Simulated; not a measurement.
**Ca₃MgSi₂O₈ — ¹⁷O NMR of the central transition**

Cell: a measured structure from the Crystallography Open Database (COD) whose atoms were relaxed with PBE, the cell held.

Space group C2/c (No. 15); a = 9.3440, b = 5.3080, c = 13.2900 Å, β = 92.07°.

```csv
site,Wyckoff,site symmetry,x,y,z
Ca1,8f,1,0.6751,0.9809,0.5880
Ca5,4e,2,0.5000,0.4208,0.7500
Mg,4a,-1,0.0000,0.0000,0.0000
Si,8f,1,0.6512,0.9786,0.8624
O13,8f,1,0.5742,0.7029,0.8741
O17,8f,1,0.8043,0.9762,0.9276
O21,8f,1,0.5535,0.1836,0.9240
O25,8f,1,0.6676,0.0886,0.7500
```

One atom of each set is listed; the run and its k-mesh use a cell of 28 atoms with edges of 5.37, 5.37, 13.29 Å.

Method: Kohn–Sham DFT, r2SCAN, plane waves and PAW, scalar-relativistic, 500 eV cutoff, Γ-centred 5×5×2 k-points, Fermi–Dirac smearing 0.02 eV.

¹⁷O has I = 5/2 and Q = -25.58 mb (Pyykkö 2018); at 11.7 T its Larmor frequency is ν₀ = 67.6 MHz. Only the quadrupole interaction is simulated: positions count from each site's isotropic chemical shift, and J coupling is left out, as are shift anisotropy and dipolar coupling, which fast spinning averages.

**Question.** Simulate the second-order pattern (fast magic-angle spinning, Gaussian broadening 0.03 kHz) of site O25 (1 Si at 1.62 Å, 2 Ca at 2.23–2.36 Å; also 2 Ca at 3.23–3.30 Å).

**Answer.** The calculation gives C_Q = -2.63 MHz and η = 0.09, so ν_Q = 0.394 MHz and the centre of gravity lies at -9.11 ppm (-0.615 kHz).

(offset (kHz), height): (-1.605, 0), (-1.567, 0), (-1.528, 4), (-1.489, 5), (-1.450, 5), (-1.412, 5), (-1.373, 6), (-1.334, 6), (-1.295, 6), (-1.257, 6), (-1.218, 6), (-1.179, 6), (-1.140, 7), (-1.102, 7), (-1.063, 7), (-1.024, 10), (-0.985, 44), (-0.946, 76), (-0.908, 76), (-0.869, 55), (-0.830, 47), (-0.791, 44), (-0.753, 41), (-0.714, 40), (-0.675, 39), (-0.636, 39), (-0.598, 39), (-0.559, 40), (-0.520, 41), (-0.481, 42), (-0.443, 44), (-0.404, 48), (-0.365, 53), (-0.326, 62), (-0.288, 84), (-0.249, 100), (-0.210, 70), (-0.171, 19), (-0.132, 0), (-0.094, 0)

At O25 V_zz points along its shortest bond, to Si (within 6°).

The largest force is 0.4 eV/Å, so the atoms aren't at the calculated equilibrium and relaxing them would move these values.

Hardware: 1 thread of Arm Neoverse V2 (aarch64; 8 cores open to the job, memory cap 3.0 GiB, no GPU), a shared host with a load of 0.7 a core. Wall time 2 min, CPU time 2 min, peak memory 1.5 GiB.
